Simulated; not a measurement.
# Na started on a Si site and a Si vacancy, 7.36 Å apart on the ideal sites in α-quartz SiO2, 71 atoms, charge +1

All numbers come from an electronic-structure code (PAW, plane waves, no spin–orbit coupling) at the single k point (¼, ¼, ¼) without its symmetry partners. The atoms were relaxed with PBEsol in a fixed cell; other functionals are single points on those atoms unless said otherwise. The valence top and gap of the host come from its small cell on a dense mesh, with the band extrema sought between the mesh points, lined up by the mean potential, PBEsol gap 5.72 eV, r²SCAN gap 6.49 eV. The charge correction uses an assumed dielectric constant of 4.5.

Cell: a = 9.902 Å, b = 9.902 Å, c = 10.886 Å, α = 90.00°, β = 90.00°, γ = 120.00°.

Nearest atoms after relaxation, from the placed atom (for vacancies from the middle of the vacant sites): O at 2.19 Å, O at 2.19 Å, O at 2.20 Å, O at 2.23 Å, O at 3.23 Å, Si at 3.24 Å, Si at 3.25 Å, O at 3.28 Å.

Chemical potentials μ are those of reference phases of the elements at zero temperature by the same functional (the usual solids, diamond for C, grey Sn, and the molecules H2, N2, O2, F2, Cl2, Br2 and S8).

```
functional  E(defect) − E(host) − Σ nμ + q·E_VBM (eV)  monopole (eV)  alignment (eV)  formation energy at E_F = VBM (eV)  moment (μB)             wall time, shared host
    PBEsol                                      28.08           0.47           -0.34                               28.21          8.0  39 s on NVIDIA GB300 (relaxation)
    r²SCAN                                      28.43           0.47           -0.34                               28.56          8.0               13 s on NVIDIA GB300
```

r²SCAN one-electron levels near the gap (the ten most localised at most), from the host's valence top, not corrected for the charge's images:

| level (eV) | spin | filling | atoms sharing it | element of the atom with most weight |
| --- | --- | --- | --- | --- |
| 0.12 | down | 1.00 | 8.0 | O |
| 0.48 | down | 1.00 | 3.9 | O |
| 1.10 | down | 0.01 | 3.5 | O |
| 1.15 | down | 0.00 | 2.5 | O |
| 1.42 | down | 0.00 | 2.1 | O |
| 1.50 | down | 0.00 | 1.9 | O |
| 1.71 | down | 0.00 | 4.9 | O |
| 2.25 | down | 0.00 | 3.7 | O |
| 2.69 | down | 0.00 | 3.3 | O |
| 2.92 | down | 0.00 | 4.0 | O |

PBEsol tends to spread a hole over several anions where a hybrid would trap it on one, and single points on PBEsol atoms lack that distortion.

All elements are taken at their own reference at once; growth conditions shift these energies, within the limits that competing phases set.

One k point and a cell of this size can leave errors of several tenths of an eV in such numbers.

The eight empty spin-down levels and the moment of 8.0 μB describe eight parallel holes in oxygen 2p states. Simple valence counting gives the same number: Na⁺ in place of formal Si⁴⁺ leaves three holes, the silicon vacancy four, and the positive charge adds one. With the Si–O bonding partners gone, oxygen lone-pair and dangling-bond states are pushed up from the valence band, and the empty ones lie in the lower half of the gap. Exchange favours parallel spins where these orbitals overlap weakly. Sodium itself remains essentially a closed-shell cation, and its shortest Na–O distances of 2.19 to 2.23 Å reflect an ion much larger than the silicon it replaces.

The formation energy of about 28 eV in both functionals fits the loss of two strongly bound silicon atoms without compensation of the missing cation charge. Oxygen holes in silica can also pair up by forming peroxy O–O bonds, so this high-spin solution is possibly metastable; a lower-spin, peroxy-bonded structure would have to be computed to identify the ground state.
